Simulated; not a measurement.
**One structure, 4 elements: Na2S3, K2S3, Rb2S3, Cs2S3**

Plane-wave DFT with scalar-relativistic PAW potentials, cutoff 420 eV, Γ-centred meshes chosen by cell and gap, Gaussian smearing with energies taken to zero width. Every cell was relaxed (cell and atoms) in a run of its own, within the symmetry of its start. Functional: PBE.

All members share space group R-3m and the same sites; only the element on one set of sites changes (Na, K, Rb, Cs). Members needn't be the stable form of their composition. Energies over the elements, where given, are against the elements' standard states in the same functional (H₂, N₂, O₂ and halogens uncorrected, Hg as a solid). The first member:

Space group R-3m:H (No. 166). a = 4.055 Å, b = 4.055 Å, c = 25.686 Å, α = 90.00°, β = 90.00°, γ = 120.00°
```
atom site symmetry x y z
  Na    6c        3m  0.6667  0.3333  0.7211
   S    3a       -3m  0.0000  0.0000  0.0000
   S    6c        3m  0.3333  0.6667  0.8437
```

| compound | V (Å³/atom) | a (Å) | c (Å) | energy over elements (eV/atom) |
| --- | --- | --- | --- | --- |
| Na2S3 | 24.39 | 4.055 | 25.686 | -0.318 |
| Rb2S3 | 31.19 | 4.286 | 29.407 | -0.326 |
| Cs2S3 | 34.29 | 4.353 | 31.348 | -0.324 |

**Question.** Predict the member with K.

**Answer.** V (Å³/atom) 28.55, a (Å) 4.199, c (Å) 28.044, energy over elements (eV/atom) -0.361. Interpolating linearly in period between Na and Rb would give 27.79 Å³/atom (2.7 % too small), with -0.322 eV/atom over the elements. Over the whole series the volume grows at each step down the group; all are metallic on the mesh; binding against the elements is strongest for K.

Spin-orbit coupling is left out, which matters for the bands of heavy elements. Spin polarisation was left out, and a magnetic state may lie lower.

Timing: 9 timed runs behind this took 2.2 s to 6.3 min of wall time each (median 25 s), on 1 to 10 threads of various Arm Neoverse and Intel Xeon processors (where recorded). Launch command of the longest: `dft run input.yaml --threads 1 --pin off --max-ram 2560MiB --backend cpu --events-out ev --progress --plain --runs-dir out`. Some hosts were shared with other jobs. The program was a development build.
